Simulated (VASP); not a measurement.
# VASP 6.6.1 run: HgO

INCAR

```
ISMEAR = -1
SIGMA = 0.02
LWAVE = .FALSE.
EDIFFG = -5E-3
LCHARG = .FALSE.
IBRION = 2
NSW = 40
NELM = 120
ENCUT = 600
GGA = CA
PREC = Accurate
NBANDS = 11
LREAL = .FALSE.
ISIF = 3
LASPH = .TRUE.
EDIFF = 1E-7
```

KPOINTS

```
KPOINTS created by Atomic Simulation Environment
0
Gamma
8 8 8
0 0 0
```

POSCAR

```
Hg O
 1.0000000000000000
     0.0000000000000000    2.4606982793816510    2.4606982793816510
     2.4606982793816510    0.0000000000000000    2.4606982793816510
     2.4606982793816510    2.4606982793816510   -0.0000000000000000
 Hg  O
   1   1
Cartesian
  0.0000000000000000 -0.0000000000000000  0.0000000000000000
  2.4606982793816510  2.4606982793816510  2.4606982793816510
```

The recommended LDA PAW datasets give the neutral cell 18 valence electrons.

Command

```
mpirun -np 1 vasp_std
```

OSZICAR

```
N       E                     dE             d eps       ncg     rms          rms(c)
DAV:   1     0.136142880481E+03    0.13614E+03   -0.11095E+04   646   0.180E+03
DAV:   2    -0.161295657657E+01   -0.13776E+03   -0.13036E+03   674   0.382E+02
DAV:   3    -0.847185799804E+01   -0.68589E+01   -0.67649E+01   725   0.916E+01
DAV:   4    -0.852986852395E+01   -0.58011E-01   -0.57390E-01   668   0.831E+00
DAV:   5    -0.853032609948E+01   -0.45758E-03   -0.45705E-03   719   0.577E-01    0.992E+00
DAV:   6    -0.720545000824E+01    0.13249E+01   -0.81236E+00   761   0.493E+01    0.934E+00
DAV:   7    -0.705565838311E+01    0.14979E+00   -0.98760E-01   688   0.128E+01    0.494E+00
DAV:   8    -0.703389757447E+01    0.21761E-01   -0.21987E-01   647   0.517E+00    0.695E-01
DAV:   9    -0.702534898548E+01    0.85486E-02   -0.25604E-02   689   0.197E+00    0.153E-01
DAV:  10    -0.702531594119E+01    0.33044E-04   -0.23984E-03   653   0.528E-01    0.548E-02
...
DAV:   6    -0.709606083929E+01   -0.84924E-09   -0.23136E-07   490   0.644E-03
   5 F= -.70960608E+01 E0= -.70952581E+01  d E =-.661563E-05
       N       E                     dE             d eps       ncg     rms          rms(c)
DAV:   1    -0.709617494607E+01   -0.11411E-03   -0.25004E-03   644   0.768E-01    0.734E-02
DAV:   2    -0.709607939595E+01    0.95550E-04   -0.29132E-04   641   0.235E-01    0.239E-02
DAV:   3    -0.709607057555E+01    0.88204E-05   -0.29658E-05   753   0.107E-01    0.302E-02
DAV:   4    -0.709606978880E+01    0.78675E-06   -0.24838E-06   662   0.183E-02    0.188E-02
DAV:   5    -0.709606942718E+01    0.36162E-06   -0.24605E-07   623   0.814E-03    0.114E-03
DAV:   6    -0.709606942655E+01    0.63847E-09   -0.44044E-08   319   0.280E-03
   6 F= -.70960694E+01 E0= -.70952652E+01  d E =-.152029E-04
```

From OUTCAR

```
k-points           NKPTS =     29   k-points in BZ     NKDIM =     29   number of bands    NBANDS=     11

   NELECT =      18.0000    total number of electrons

   dimension x,y,z NGX =    28 NGY =   28 NGZ =   28
   dimension x,y,z NGXF=    56 NGYF=   56 NGZF=   56

  energy-cutoff  :      600.00
  volume of cell :       27.60
      direct lattice vectors                 reciprocal lattice vectors
    -0.000000000  2.398544897  2.398544897    -0.208459721  0.208459721  0.208459721
     2.398544897 -0.000000000  2.398544897     0.208459721 -0.208459721  0.208459721
     2.398544897  2.398544897 -0.000000000     0.208459721  0.208459721 -0.208459721

 k-points in reciprocal lattice and weights: KPOINTS created by Atomic Simulation Env
   0.00000000  0.00000000  0.00000000       0.002
   0.12500000  0.00000000  0.00000000       0.016
   0.25000000  0.00000000  0.00000000       0.016
   0.37500000  0.00000000  0.00000000       0.016
   0.50000000  0.00000000  0.00000000       0.008
   0.12500000  0.12500000  0.00000000       0.012
   0.25000000  0.12500000  0.00000000       0.047
   0.37500000  0.12500000  0.00000000       0.047
   ...

 E-fermi :   2.6482

 k-point     1 :       0.0000    0.0000    0.0000
  band No.  band energies     occupation
      1     -15.1468      2.00000
      2      -3.1496      2.00000
      3      -3.1496      2.00000
      4      -3.1496      2.00000
      5      -2.7234      2.00000
      6      -2.7234      2.00000
      7       0.0660      2.00000
      8       0.4951      2.00000
      9       0.4951      2.00000
     10       0.4951      2.00000
     11      16.2142      0.00000

 k-point     2 :       0.1250    0.0000    0.0000
  band No.  band energies     occupation
      1     -15.0320      2.00000
      2      -3.3150      2.00000
      3      -3.1727      2.00000
      4      -3.1727      2.00000
      5      -2.8909      2.00000
      6      -2.8909      2.00000
      7      -1.0913      2.00000
      8       0.8871      2.00000
      9       0.8871      2.00000
     10       2.0026      2.00000
     11      15.0702      0.00000

 k-point     3 :       0.2500    0.0000    0.0000
  band No.  band energies     occupation
      1     -14.7402      2.00000
      2      -4.0309      2.00000
      3      -3.6322      2.00000
      4      -3.6322      2.00000
      5      -2.7156      2.00000
      6      -2.7156      2.00000
      7      -1.5031      2.00000
      8       1.6833      2.00000
      9       1.6833      2.00000
     10       3.6909      0.00000
     11      11.8174      0.00000

 k-point     4 :       0.3750    0.0000    0.0000
  band No.  band energies     occupation
      1     -14.4231      2.00000
      2      -4.8697      2.00000
      3      -4.0452      2.00000
      4      -4.0452      2.00000
      5      -2.4490      2.00000
      6      -2.4490      2.00000
      7      -1.2651      2.00000
      8       2.3874      2.00000
      9       2.3874      2.00000
     10       5.1824      0.00000
     11       9.0275      0.00000

 k-point     5 :       0.5000    0.0000    0.0000
  band No.  band energies     occupation
      1     -14.2827      2.00000
      2      -5.2118      2.00000
      3      -4.1964      2.00000
      4      -4.1964      2.00000
      5      -2.3315      2.00000
      6      -2.3315      2.00000
      7      -1.0799      2.00000
      8       2.6695      0.51282
      9       2.6695      0.51282
     10       6.1422      0.00000
     11       7.5715      0.00000

 ...

  Total       -0.0003902     -0.0003902     -0.0003902     -0.0000000     -0.0000000      0.0000000
  in kB       -0.0226552     -0.0226552     -0.0226552     -0.0000000     -0.0000000      0.0000000
  external PRESSURE =      -0.0226552 kB  Pullay stress =       0.0000000 kB

 POSITION                                       TOTAL-FORCE (eV/Angst)
 -----------------------------------------------------------------------------------
      0.00000      0.00000      0.00000        -0.000000     -0.000000     -0.000000
      2.39854      2.39854      2.39854         0.000000      0.000000      0.000000
 -----------------------------------------------------------------------------------
    total drift:                                0.000000      0.000000      0.000000

  FREE ENERGIE OF THE ION-ELECTRON SYSTEM (eV)
  ---------------------------------------------------
  free  energy   TOTEN  =        -7.0960694265 eV

  energy  without entropy=       -7.0944610595  energy(sigma->0) =       -7.09526524
```

| ionic step | ΔE (meV/atom) | volume (Å³) | largest force (eV/Å) | pressure (GPa) | electronic steps |
| --- | --- | --- | --- | --- | --- |
| 1 | 0.0 | 29.80 | 0.000 | -9.52 | 14 |
| 2 | -15.1 | 26.14 | 0.000 | 9.41 | 10 |
| 3 | -35.4 | 27.61 | 0.000 | -0.08 | 9 |
| 4 | -35.4 | 27.57 | 0.000 | 0.16 | 6 |
| 5 | -35.4 | 27.62 | 0.000 | -0.12 | 6 |
| 6 | -35.4 | 27.60 | 0.000 | 0.00 | 6 |

It converged. Results: relaxed cell vector lengths 3.392, 3.392, 3.392 Å; relaxed cell volume 27.60 Å³.

On sound settings the LDA relaxation ends at 27.60 Å³.

The run took about 33 s on one core of a shared host (Intel Xeon Platinum 8488C) and held 0.16 GiB at most.
